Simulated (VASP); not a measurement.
**MoS2: single point with PBEsol+D4**

MoS2, a slab with vacuum:

```
CELL_PARAMETERS angstrom
3.12517 0.00000 0.00000
-1.56259 2.70648 0.00000
0.00000 0.00000 25.08268
ATOMIC_POSITIONS crystal
S 0.33333 0.66667 0.58690
S 0.33333 0.66667 0.71281
Mo 0.00000 0.00000 0.65067
```

The cell was built by a generator and needn't be a form met in nature.

* Program: VASP 6.6.1
* Task: single point
* Functional: PBEsol
* Dispersion: D4
* Potentials or basis: VASP PAW PBE potentials, release 64 (S, Mo_sv)
* Cutoff: 520 eV
* k mesh: 12 × 12 × 1
* Occupations: gaussian, width 0.04 eV
* Spin: no spin polarisation
* Dipole correction: yes
* Further INCAR settings: ALGO = Normal; EDIFF = 1e-06; NBANDS = 20

| Item | Value |
| --- | --- |
| Largest force | 0.650 eV/Å |
| Band gap on the k mesh | 1.86 eV, indirect (least direct gap 1.90 eV) |
| Dispersion energy per atom | -0.171 eV |

Forces on the atoms (eV/Å):
```
S    0.000  0.000  0.650
S    0.000  0.000 -0.019
Mo   0.000  0.000 -0.632
```

Levels at points of the mesh, in eV from the valence-band top:
| k point | band 11 | band 12 | band 13 | band 14 | band 15 | band 16 |
| --- | --- | --- | --- | --- | --- | --- |
| (0.00, 0.00, 0.00) | -1.36 | -1.36 | -0.21 | 2.89 | 2.89 | 3.15 |
| (0.50, 0.00, 0.00) | -2.04 | -0.81 | -0.69 | 2.47 | 2.93 | 3.91 |

Run time: 80 s on 1 thread of AMD EPYC 9R45 (Zen 5), on a shared host, peak memory 0.31 GiB.

Caveat: the PAW data sets were made with another functional, which shifts forces and pressure a little. As with any semilocal functional, this PBEsol gap is likely too small.
